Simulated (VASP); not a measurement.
# Pt: an input that fails (molecular dynamics with a thermostat)

Pt, Fm-3m (no. 225), 12 atoms in the cell.

INCAR:
```
SYSTEM = Pt
  GGA = CA
  PREC = Normal
  ENCUT = 230
  EDIFF = 1E-5
  NELMIN = 4
  NELM = 60
  ALGO = Fast
  LREAL = Auto
  LASPH = .TRUE.
  ISMEAR = -1
  SIGMA = 0.103
  ISYM = 0
  LWAVE = .FALSE.
  LCHARG = .FALSE.
  IBRION = 0
  NSW = 78
  POTIM = 4.0
  TEBEG = 1200
  TEEND = 1200
  ISIF = 2
  RANDOM_SEED = 141605 0 0
  MDALGO = 7
  KPAR = 8
```

KPOINTS:
```
k-points
0
Gamma
  3 3 2
```

POSCAR:
```
Pt
1.0
    0.0000000000      3.9218000000      3.9218000000
    3.9218000000      0.0000000000      3.9218000000
    5.8827000000      5.8827000000      0.0000000000
Pt
12
Direct
    0.0000000000      0.0000000000      0.0000000000
    0.0000000000      0.0000000000      0.3333333333
    0.0000000000      0.0000000000      0.6666666667
    0.0000000000      0.5000000000      0.0000000000
    0.0000000000      0.5000000000      0.3333333333
    0.0000000000      0.5000000000      0.6666666667
    0.5000000000      0.0000000000      0.0000000000
    0.5000000000      0.0000000000      0.3333333333
    0.5000000000      0.0000000000      0.6666666667
    0.5000000000      0.5000000000      0.0000000000
    0.5000000000      0.5000000000      0.3333333333
    0.5000000000      0.5000000000      0.6666666667
```

Commands:
```
cat potpaw_LDA.64/Pt/POTCAR > POTCAR
mpirun -np 8 vasp_std > vasp.out
```

VASP stops with:
```
invalid value of MDALGO: ---->  I REFUSE TO CONTINUE WITH THIS SICK JOB ... BYE!!! <----
```

Cause: unknown MDALGO.

Timing: the VASP run behind this (12 atoms in its input) lasted 6.5 s of wall time on 8 MPI ranks of Intel Xeon Platinum 8175M (Skylake/Cascade Lake). The host was shared with other jobs.
